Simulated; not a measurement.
**A decomposition energy, worked out: TiW3C4**

Level of theory: DFT PBE, scalar-relativistic, plane waves, PAW. All cells share a 420 eV cutoff and Γ-centred k meshes spaced at most about 0.3 Å⁻¹ (about 0.25 or finer for metals, 2π included). Spin is collinear in cells that carry moments; the others ran without spin or lost their moments.

Formation energies are uncorrected and refer to the elements' standard structures at the same level.

Temperature and zero-point effects are left out. Spin–orbit coupling, which can matter for W, is left out. The reference form of C is held partly by dispersion forces, which this level lacks. The magnetic state reached may not be the lowest.

A trial structure of TiW3C4 (reached from: Ti and W ordered on tungsten carbide sites; relaxed: space group P-6m2 (No. 187), a = 2.940 Å, c = 11.303 Å) has a formation energy of -0.146 eV/atom. At its composition the lowest mixture among the elements and 8 reference phases computed alike (others may be missing) consists of these:

```json
{"phase": "TiC (Fm-3m)", "source": "textbook type", "ΔE_f (eV/atom)": "-0.831"}
{"phase": "WC (P-6m2)", "source": "Materials Project", "ΔE_f (eV/atom)": "-0.145"}
```

Question: Write the balanced decomposition and find its energy per atom, per formula unit and per mole of formula units.

Answer: Balancing Ti, W and C gives TiW3C4 → TiC + 3 WC. The left side holds 8 atoms, and the products take 2/8 (TiC) and 6/8 (WC) of them. The mixture therefore lies at 2/8 × (-0.831) + 6/8 × (-0.145) = -0.317 eV/atom. The reaction energy is -0.317 − (-0.146) = -0.171 eV/atom. Times 8 atoms that is -1.368 eV per TiW3C4, and times 96.485 it is -132 kJ per mole of TiW3C4. Decomposition is downhill, so the trial structure is unstable against this mixture.
